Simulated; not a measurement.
## A strain series on MgSe (rocksalt): uniaxial along x, other directions held

MgSe built on the rocksalt prototype, relaxed with r2SCAN in a PAW code, then strained (uniaxial along x, other directions held; changes of length per length, axes as in the cell below) with the atoms relaxed again within the symmetry that is left. It is cubic, Fm-3m (No. 225); a = 5.473 Å in the conventional setting, 20.49 Å³ an atom. Mg is surrounded by 6 Se at 2.74 Å; Se is surrounded by 6 Mg at 2.74 Å. The values are computed, spin-unpolarised, and not measurements.

```
Mg Se
1.0
     0.00000    2.73627    2.73627
     2.73627    0.00000    2.73627
     2.73627    2.73627    0.00000
Mg Se
1 1
Direct
  0.00000 0.00000 0.00000
  0.50000 0.50000 0.50000
```

Gaps are the least over each mesh (PBE 8×8×8, r2SCAN 8×8×8, HSE06 6×6×6 when unstrained) and the special points, which keep their unstrained names; stress is the change from the unstrained cell, compression positive.

```tsv
strain (%)	gap, PBE (eV)	gap, r2SCAN (eV)	gap, HSE06 (eV)	edges, HSE06	stress along the strain, r2SCAN (GPa)	energy rise, r2SCAN (meV/atom)
-3.67	1.700	2.367	2.544	Γ → X	+5.70	12.4
-2.76	1.725	2.393	2.570	Γ → X	+4.06	6.7
-1.5	1.760	2.430	2.608	Γ → X	+2.04	1.9
-1.39	1.764	2.434	2.612	Γ → X	+1.88	1.6
0.0	1.805	2.477	2.656	Γ → X	0.00	0.0
+3.9	1.583	2.249	2.409	Γ → X	-3.85	10.5
+4.0	1.579	2.244	2.403	Γ → X	-3.93	11.0
+5.07	1.530	2.194	2.349	Γ → X	-4.68	16.9
```

Between zero and the nearest strains the slope of the HSE06 gap against strain is +0.032 eV per percent for negative and -0.063 for positive strain; it falls either way, as happens when edge states split or other valleys take over.

The runs are scalar-relativistic, without spin-orbit coupling.

The meshes of the hybrids are coarse, so their gaps aren't converged to the digits shown.

Wall time of the runs with 2 atoms in the input: PBE single point (8 runs), 0.85 to 3 s each; r2SCAN single point (8 runs), 1.8 to 6.5 s each; HSE06 single point (8 runs), 21 s to 1.8 min each. They ran on 2 to 4 threads of Arm Neoverse N1 or Arm Neoverse V1 (where recorded). Launch command of the longest: `dft run input.yaml --threads 2 --pin off --max-ram 2211MiB --backend cpu --events-out ev --progress --plain --runs-dir out`. This isn't a like-for-like benchmark. Some hosts were shared with other jobs. The program was a development build.
